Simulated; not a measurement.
# CdAu: reading a single point

```
CELL_PARAMETERS angstrom
3.29250 0.00000 0.00000
0.00000 3.29250 0.00000
0.00000 0.00000 3.29250
ATOMIC_POSITIONS crystal
Au 0.00000 0.00000 0.00000
Cd 0.50000 0.50000 0.50000
```

Level: PBE, no spin polarisation; 420 eV; 10×10×10 Γ-centred mesh; fermi-dirac occupations (width 0.1 eV); the program, fixed geometry.

Question: Are the atoms at rest?

Answer: The forces vanish by the symmetry of the sites.

Question: What does the stress say?

Answer: The pressure is 10.0 GPa (compression positive), so with the atoms held at these fractions the cell would first expand.

Question: How is the charge shared?

Answer: Bader charges in e: Cd +0.51, Au -0.51. In the mean Cd gives up most and Au takes most.

Question: What is the formation energy?

Answer: -0.13 eV an atom against the elements' usual phases (free molecules for gases, crystals otherwise, with no correction for O₂ or N₂), so it is bound against them; other compounds may still compete. Relaxing would lower it.

Question: Is there a gap?

Answer: It is a metal, with about 0.5 states/eV a cell as the mean within 0.25 eV of the Fermi level.

Origin: a known structure type with other elements, at an estimated volume, so it need not be a known compound.

Timing: the run behind this (2 atoms in its input) needed 12 s on one thread (processor not recorded). The program was a development build.
